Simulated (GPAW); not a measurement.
Input of a GPAW 26.7.0 run:

run.py

```python
from ase.filters import FrechetCellFilter
from ase.io import read, write
from ase.optimize import BFGS
from gpaw import GPAW, PW

atoms = read('CeN.xyz')
atoms.set_initial_magnetic_moments([1.0, 0.0])

calc = GPAW(mode=PW(800),
            xc='LDA',
            kpts={'size': (7, 7, 7), 'gamma': True},
            occupations={'name': 'fermi-dirac', 'width': 0.05},
            nbands=21,
            convergence={'density': 1e-05, 'forces': 0.0001},
            maxiter=150,
            txt='gpaw.txt')
atoms.calc = calc
opt = BFGS(FrechetCellFilter(atoms), trajectory='relax.traj', logfile='-')
done = opt.run(fmax=0.02, steps=60)
calc.write('gs.gpw')
write('result.traj', atoms)
print('Converged:', done)
print('Cell:', atoms.cell.cellpar().round(4))
print('Volume:', round(atoms.get_volume(), 4))
print(atoms.get_scaled_positions().round(5))
```

File CeN.xyz:

```xyz
2
Lattice="0.0000000000 2.5055025500 2.5055025500 2.5055025500 0.0000000000 2.5055025500 2.5055025500 2.5055025500 0.0000000000" Properties=species:S:1:pos:R:3 pbc="T T T"
Ce     2.5055025500      2.5055025500      2.5055025500
N      0.0000000000      0.0000000000      0.0000000000
```

Potentials or basis: the program's PAW data sets (release 1.2.1) made for this functional, pw.

Run with:

```sh
$ OMP_NUM_THREADS=1 python run.py
```

(1) Estimate the net moment.

(2) Estimate the space group after relaxing (to 0.05 Å).

(3) Predict the band gap on the k mesh.

(4) What does it give for the relaxed volume?

Results:

(1) 0.00 μB per cell.

(2) Fm-3m (No. 225).

(3) none (metal or under the smearing width).

(4) 15.26 Å³/atom.

Caveat: one-centre terms of the f shell are cut off; the magnetic or orbital state may not be the lowest; each step starts from the last one's moments, so a moment once lost doesn't come back; the real-space grid changes only in steps as the cell moves; spin-orbit coupling is left out, which moves the levels of the heavy elements; without U or exact exchange the f levels are misplaced, which can close gaps and shift moments and volumes.

Run time: the LDA cell relaxation behind this (2 atoms in its input) took 85 s (wall time) on one thread of Arm Neoverse V2. The host was shared with other jobs, which can slow a run.
